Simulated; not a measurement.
CsCl CaHg (110), 2 layers, DFT, PBE, PAW with the program's default frozen-core files, scalar-relativistic, on 1 thread of Arm Neoverse V1 (shared host).

Command: `dft run input.yaml --threads 1 --pin off --max-ram 3584MiB --backend cpu --events-out ev --progress --plain --runs-dir out`

```yaml
crystal:
  lattice:
    - [3.8004103796, 0.0, 0.0]
    - [0.0, 5.3745919014, 0.0]
    - [0.0, 0.0, 18.6873]
  atoms:
    - { symbol: Ca, position: [0.75, 0.0, 0.4280983355] }
    - { symbol: Hg, position: [0.25, 0.5, 0.4280983355] }
    - { symbol: Ca, position: [0.75, 0.5, 0.5719016645] }
    - { symbol: Hg, position: [0.25, 0.0, 0.5719016645] }
kpoints:
  mp_grid: { grid: [10, 7, 1] }
scf:
  occupations: { method: fermi_dirac, width: 0.1 }
hamiltonian:
  xc: pbe
  pseudopotentials: { kind: paw }
output:
  forces: true
  stress: true
  eigenvalues: true
  populations: true
efield:
  axis: 3
  amplitude: 0
  dipole_correction: true
```

How large is the problem that the program sets up?

24 irreducible k-points, 7415 plane waves at Γ, 36 bands.

About how long does it take, and how much memory?

34 s of wall time for 8 SCF iterations, with a peak of 0.58 GiB. Times on shared machines scatter by tens of per cent.
